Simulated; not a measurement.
An input:

```yaml
crystal:
  lattice:
    - [3.1837586439, 0.0, 0.0]
    - [-1.5918793219, 2.7572158652, 0.0]
    - [0.0, 0.0, 10.1774381113]
  atoms:
    - { symbol: Hf, position: [0.0, 1.0, 0.0] }
    - { symbol: Hf, position: [0.0, 1.0, 0.5] }
    - { symbol: Hf, position: [0.3333333333, 0.6666666667, 0.25] }
    - { symbol: Hf, position: [0.6666666667, 0.3333333333, 0.75] }
hamiltonian:
  xc: blyp
  pseudopotentials:
    kind: paw
    paw:
      Hf: "pseudopotentials/Hf.paw"
basis:
  ecutwfc: 420
  fft_grid_basis: typed
kpoints:
  mp_grid: { grid: [13, 13, 4], shift: [0, 0, 0] }
magnetization:
  spin_polarized: false
scf:
  occupations: { method: fermi_dirac, width: 0.1 }
  lower_state_search: "off"
output:
  stress: true
  write_density: true
  write_potential: true
  elf: true
  volumetric_format: npy
```

Terminal output

```
Engine: dft, aarch64-unknown-linux-gnu
Pseudopotentials: kind: paw
Pseudopotential: Hf, paw, valence charge 26, recommended cutoff 420 eV (normal) 
Functional definition: BLYP
  parameter beta = 0.0042
  parameter a = 0.04918
  parameter b = 0.132
  parameter c = 0.2533
  parameter d = 0.349
  exchange = b88_x(beta = beta)
  correlation = lyp_c(a = a, b = b, c = c, d = d)
Crystal: 4 atoms, lattice volume = 89.341 Å³
Basis set: ecut = 420 eV, 1739 PW (Γ), exchange–correlation on 48×48×144 points (8 copies of the dense FFT grid, shifted against one another)
Bands: 63, of which v1, the nominal top of the filled ones, is band 52 counted from 1 (51 counted from 0)
Symmetry: 24 space group operations
Space group: P63/mmc (ITA 194), of the structure as read, at distance tolerance 4.5e-5 Å
k-points: 63 of 676
Non-local potential: Hf, projectors of the file, l = 0: 3, l = 1: 2, l = 2: 2, l = 3: 3
PAW form: soft (Blöchl's): semilocal exchange-correlation on the pseudo side does not see the compensation charge
PAW frozen core: Hf, regenerated for the run's functional, and the local potential with it (the file was generated under x = pbe(κ = 0.804, μ = 0.2195149727645171), c = pbe(β = 0.06672455060314922))
PAW one-centre angular grid: Hf, 590 points (default); XC on 64 Gauss nodes
Initial density: superposition of atomic densities (neutral atoms: chi_scale 0, normalization atom), corrected by the library's trained network
Initial wavefunctions: pseudopotential atomic-orbital guess
Functional: x = b88, c = lyp
SCF iter   1: F=—  HF=-62979.877836 eV  |F-HF|=—  |Δ(HF+E_count)|=         —  Δρ=5.88e-3  dr2=4.38e-2  ethr=1.77e-3  ⟨swp⟩=4.4  Hψ=11400  notcnv=0  defer=9
SCF iter   2: F=—  HF=-62979.874500 eV  |F-HF|=—  |Δ(HF+E_count)|=   3.34e-3  Δρ=3.71e-3  dr2=1.41e-2  ethr=4.21e-5  ⟨swp⟩=1.8  Hψ=5743  notcnv=0  defer=24
SCF iter   3: F=—  HF=-62979.875016 eV  |F-HF|=—  |Δ(HF+E_count)|=   5.16e-4  Δρ=1.46e-3  dr2=2.02e-3  ethr=1.35e-5  ⟨swp⟩=2.0  Hψ=5632  notcnv=0  defer=24
SCF iter   4: F=—  HF=-62979.874574 eV  |F-HF|=—  |Δ(HF+E_count)|=   4.43e-4  Δρ=5.16e-4  dr2=3.53e-4  ethr=1.94e-6  ⟨swp⟩=2.0  Hψ=7238  notcnv=0  defer=24
SCF iter   5: F=—  HF=-62979.874489 eV  |F-HF|=—  |Δ(HF+E_count)|=   8.50e-5  Δρ=1.82e-4  dr2=2.13e-5  ethr=3.40e-7  ⟨swp⟩=2.0  Hψ=7220  notcnv=0  defer=24
SCF iter   6: F=—  HF=-62979.874526 eV  |F-HF|=—  |Δ(HF+E_count)|=   3.74e-5  Δρ=1.03e-4  dr2=1.51e-5  ethr=2.04e-8  ⟨swp⟩=2.2  Hψ=7422  notcnv=0  defer=24
SCF iter   7: F=—  HF=-62979.874518 eV  |F-HF|=—  |Δ(HF+E_count)|=   8.28e-6  Δρ=3.51e-5  dr2=8.96e-7  ethr=1.45e-8  ⟨swp⟩=2.1  Hψ=7184  notcnv=0  defer=24
SCF iter   8: F=—  HF=-62979.874518 eV  |F-HF|=—  |Δ(HF+E_count)|=   2.01e-7  Δρ=1.50e-5  dr2=2.24e-7  ethr=8.62e-10  ⟨swp⟩=2.1  Hψ=7210  notcnv=0  defer=24
SCF iter   9: F=-62979.874518 eV  HF=-62979.874518 eV  |F-HF|=4.84e-9  |Δ(HF+E_count)|=   6.52e-8  Δρ=4.04e-6  dr2=1.08e-8  ethr=9.62e-11  ⟨swp⟩=12.2  Hψ=30933  notcnv=0
SCF 1 converged in 9 iterations: F = -62979.874518 eV  dr2 = 1.08e-8
  Residual-converged pass: ⟨swp⟩=1.0  Hψ=4224  notcnv=0  max |occ|·‖R‖ = 7.0e-9 eV (tolerance 1.0e-8 eV)  dr2=1.08e-8  dr2_onsite=9.51e-10  max |Δocc| = 3.0e-11
SCF converged after 9 iterations
Free energy (F): -62979.874518 eV
Harris-Foulkes:  -62979.874518 eV  (|F-HF|=4.84e-9)
Internal energy: -62979.695099 eV  (E = F + TS)
E sigma→0 (E₀):  -62979.784808 eV
Entropy (-TS):   -0.179419 eV (-44.855 meV/atom)
Fermi energy:    20.308429 eV
--- Per-component energies (eV) ---
  E_band       = 195.378563
  E_kinetic    = 1701.787980
  E_local      = -20267.672173  (includes V_loc(G=0)·N_el)
  E_nonlocal   = -4983.504594
  E_hartree    = 9546.536350
  E_xc         = -1190.974289
  E_vxc        = -1047.498897  (∫ρ·V_xc dr)
  E_paw        = -27821.291349  (= ΣΔE_a)
  E_vpaw       = 5699.199757  (= ΣTr[D̂ρ^β])
  E_aug_tail   = -0.000005  (compensation charges beyond the density's cutoff)
  E_ewald      = -19964.903549
  E_core_change = 0.326529  (= ΣΔE_core)
  E_smearing   = -0.179419  (= −TS)
  E_closure    = -0.000000  (closes the sum)
  Σ components = -62979.874518   (vs F -62979.874518, Δ=0.00e0)
--- Stress (GPa, compression-positive) ---
        4.375379       0.000000       0.000000
       -0.000000       4.375379      -0.000000
        0.000000      -0.000000       4.454032
  P = ⅓ Tr σ = 4.4016 GPa (44.016 kbar)
--- Band table (eV; the first three rows and the last of 63) ---
  k-point 0: bands = ["-41.5721", "-41.5428", "-41.5321", "-41.5025", "-10.7102", "-10.3161", "-10.2804", "-9.9915", "-9.9915", "-9.9471", "-9.9471", "-9.9084", "-9.9084", "-9.8634", "-9.8634", "-9.8577", "8.5191", "8.5245", "8.5305", "8.5376", "8.5376", "8.5448", "8.5448", "8.5547", "8.5557", "8.5557", "8.5565", "8.5586", "8.5650", "8.5697", "8.5697", "8.5762", "8.5762", "8.5823", "8.5823", "8.5924", "8.5994", "8.5994", "8.6136", "8.6136", "8.6140", "8.6141", "8.6463", "8.6464", "13.1534", "15.0666", "15.1240", "16.6919", "20.4520", "20.4940", "21.2035", "21.2714", "21.2714", "21.3834", "21.3834", "21.7192", "21.8581", "21.8581", "22.0630", "22.0630", "23.5053", "23.5053", "24.1752"]
  k-point 1: bands = ["-41.5696", "-41.5516", "-41.5232", "-41.5051", "-10.6798", "-10.4599", "-10.1325", "-9.9871", "-9.9871", "-9.9580", "-9.9580", "-9.8974", "-9.8974", "-9.8923", "-9.8679", "-9.8679", "8.5198", "8.5236", "8.5327", "8.5394", "8.5394", "8.5467", "8.5467", "8.5479", "8.5519", "8.5519", "8.5555", "8.5590", "8.5628", "8.5628", "8.5729", "8.5804", "8.5804", "8.5874", "8.5874", "8.5899", "8.5995", "8.5995", "8.6111", "8.6111", "8.6140", "8.6140", "8.6463", "8.6464", "13.2955", "14.3368", "15.8303", "16.6229", "20.3522", "20.8215", "20.9801", "21.3281", "21.3281", "21.4425", "21.4425", "21.5865", "21.7631", "21.7631", "21.9442", "21.9442", "23.6619", "23.6619", "24.1663"]
  k-point 2: bands = ["-41.5623", "-41.5623", "-41.5124", "-41.5124", "-10.5925", "-10.5925", "-9.9898", "-9.9898", "-9.9749", "-9.9749", "-9.9749", "-9.9749", "-9.8803", "-9.8803", "-9.8803", "-9.8803", "8.5216", "8.5216", "8.5388", "8.5388", "8.5443", "8.5443", "8.5443", "8.5443", "8.5538", "8.5538", "8.5538", "8.5538", "8.5574", "8.5574", "8.5829", "8.5829", "8.5868", "8.5868", "8.5868", "8.5868", "8.6048", "8.6048", "8.6048", "8.6048", "8.6140", "8.6140", "8.6464", "8.6464", "13.7063", "13.7063", "16.3617", "16.3617", "20.5638", "20.5638", "21.2431", "21.2431", "21.4630", "21.4630", "21.4630", "21.4630", "21.7313", "21.7313", "21.7313", "21.7313", "23.9719", "23.9719", "23.9719"]
  k-point 62: bands = ["-41.5008", "-41.5008", "-41.4894", "-41.4894", "-10.4963", "-10.4963", "-10.4740", "-10.4740", "-10.3217", "-10.3217", "-10.2805", "-10.2805", "-10.1018", "-10.1018", "-10.0361", "-10.0361", "8.5404", "8.5404", "8.5432", "8.5432", "8.5529", "8.5529", "8.5556", "8.5556", "8.5592", "8.5592", "8.5625", "8.5625", "8.5701", "8.5701", "8.5798", "8.5798", "8.5827", "8.5827", "8.5853", "8.5853", "8.5885", "8.5885", "8.5936", "8.5936", "8.5950", "8.5950", "8.6260", "8.6260", "18.3792", "18.3792", "18.4511", "18.4511", "19.0574", "19.0574", "19.1217", "19.1217", "20.4622", "20.4622", "20.4752", "20.4752", "22.6073", "22.6073", "23.7385", "23.7385", "25.4080", "25.4080", "25.9253"]
```

The BLYP equation of state behind this (4 atoms in its input) took 12 s (wall time) on 2 threads (processor not recorded). The program was a development build.
